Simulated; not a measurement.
**Equation of state of cobalt, dhcp**

The calculation used an electronic-structure code, DFT, revPBE, plane waves (420 eV) with PAW, scalar-relativistic. The PAW files were generated under PBE, with cores re-solved for the functional.

The cell is scaled uniformly from the relaxed one, with fractional coordinates and shape fixed. Energies are extrapolated to zero smearing, pressures are those at the given smearing. Magnetic state: spin not included. Spin polarisation is off; a magnetic state may lie lower.

| V (Å³/atom) | E − E₀ (meV/atom) | P (GPa) |
| --- | --- | --- |
| 9.267 | 135.5 | 40.90 |
| 9.688 | 53.4 | 23.99 |
| 10.109 | 11.0 | 10.58 |
| 10.531 | 0.1 | -0.05 |
| 10.952 | 14.2 | -8.49 |
| 11.373 | 48.0 | -15.16 |
| 11.794 | 97.5 | -20.42 |

(1) Fit a third-order Birch-Murnaghan equation.

Results:

(1) V₀ = 10.49 Å³/atom, B₀ = 241 GPa, B₀′ = 4.8.

Cost: 7 timed runs behind this (revPBE equation of state; inputs of 4 atoms) took 5.3 to 12 s of wall time each (median 10 s), on 2 threads (processor not recorded). The program was a development build.
